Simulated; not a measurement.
CsH in the CsCl-type structure, relaxed with r2SCAN in a PAW code. It is cubic, Pm-3m (No. 221); a = 3.813 Å in the conventional setting, 27.72 Å³ an atom. Around Cs lie 8 H at 3.30 Å; around H lie 8 Cs at 3.30 Å.

The axes x, y and z are those of this cell:
```xyz
2
Lattice="3.8131 0.0000 0.0000 0.0000 3.8131 0.0000 0.0000 0.0000 3.8131" Properties=species:S:1:pos:R:3 pbc="T T T"
Cs    0.0000    0.0000    0.0000
H     1.9065    1.9065    1.9065
```

Unstrained: With PBE the valence top lies at R and the conduction bottom at X, 2.682 eV higher; the smallest vertical gap, at R, is 2.756 eV. The r2SCAN gap is direct at R: 3.182 eV. With HSE06 the valence top lies at R and the conduction bottom at X, 3.621 eV higher; the smallest vertical gap, at R, is 3.662 eV. Meshes: PBE 6×6×6, r2SCAN 6×6×6, HSE06 4×4×4. Strains are changes of length per length, and xy shears are angles. After each strain the atoms were relaxed again with r2SCAN within the symmetry that the strain leaves, so tilts or polar shifts that break it weren't tested; points keep the names that they have in the unstrained zone. No spin polarisation. The prototype was imposed, so other structures may be more stable.

**Question.** One strain changed the r2SCAN stress by xx +0.51, yy +0.51, zz +0.51, xy -0.24, xz -0.24, yz -0.24 GPa (compression positive) and the gap by -0.196 eV (PBE), -0.284 eV (r2SCAN), -0.233 eV (HSE06). Which kind of strain was it, and roughly how large?

**Answer.** Epitaxial -3.21 % in the plane normal to [111], free normal strain +3.72 %. The pattern of the stress gives the kind; the size needs the stiffness, so it is an estimate.

**Question.** Apply uniaxial +1.95 % along [111], other directions held. How far does the gap move, against the unstrained cell?

**Answer.** PBE: the gap goes from 2.682 to 2.637 eV (-0.045 eV). r2SCAN: the gap goes from 3.182 to 3.109 eV (-0.073 eV). HSE06: the gap goes from 3.621 to 3.569 eV (-0.052 eV). The r2SCAN energy rises by 0.6 meV an atom.

**Question.** Apply xy shear, engineering strain (angle) +0.38 %. How far does the gap move, against the unstrained cell?

**Answer.** PBE: the gap goes from 2.682 to 2.682 eV (0.000 eV). r2SCAN: the gap goes from 3.182 to 3.170 eV (-0.012 eV). HSE06: the gap goes from 3.621 to 3.621 eV (0.000 eV). The r2SCAN energy rises by 0.0 meV an atom.

Spin-orbit coupling is left out.

The meshes of the hybrids are coarse, so their gaps aren't converged to the digits shown.

Cost: 15 timed runs behind this (inputs of 2 atoms) needed 1.5 to 56 s of wall time each (median 4.9 s), on 2 to 4 threads of Intel Xeon at 2.5 GHz (Skylake/Cascade Lake), where recorded. Among them: PBE single point (3 runs), 1.5 to 2.4 s each on 4 threads; PBE band structure, 3.2 s on 2 threads; r2SCAN single point (4 runs), 3.3 to 4.9 s each on 2 to 4 threads; PBE relaxation, 10 s on 2 threads; r2SCAN relaxation, 11 s on 2 threads; HSE06 single point (4 runs), 28 to 56 s each on 2 to 4 threads. Launch command of the longest: `dft run input.yaml --threads 2 --pin off --max-ram 2211MiB --backend cpu --events-out ev --progress --plain --runs-dir out`. The times give a sense of scale, and aren't a controlled comparison. Some hosts were shared with other jobs. The program was a development build.
